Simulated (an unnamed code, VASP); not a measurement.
Co in VASP and in the unnamed code

```
CELL_PARAMETERS angstrom
2.26879 0.00000 0.00000
0.00000 2.26879 0.00000
0.00000 0.00000 2.26879
ATOMIC_POSITIONS crystal
Co 0.00000 0.00000 0.00000
```

Alike in both runs: task single point; functional revPBE; k mesh 15 × 15 × 15; occupations fermi-dirac, width 0.1 eV; no spin polarisation.

|  | VASP | unnamed code |
| --- | --- | --- |
| version | VASP 6.6.1 | unnamed code |
| potentials or method | VASP PAW PBE potentials, release 64 (Co) | plane waves (420 eV) with PAW, scalar-relativistic |
| plane-wave cutoff (eV) | 520 | 420 |
| valence electrons in the cell | 9 | 17 |

|  | VASP | unnamed code | unnamed code less VASP |
| --- | --- | --- | --- |
| pressure (GPa) | 6.8 | 7.7 | +0.86 |

The two sets of potentials don't hold the same shells in valence.

Caveats: the PAW data sets were made with another functional, which shifts forces and pressure a little (VASP); the run has no spin polarisation. Spin polarisation is off, so any magnetic state and its effect on volume and gap are missing.

Cost of the runs:

- unnamed code: 1.1 s of wall time on 2 threads of an Arm Neoverse N1.

Each time is that of a single run on a host shared with other jobs, which can slow it. A run may also have computed things that aren't shown. The unnamed code was a development build.
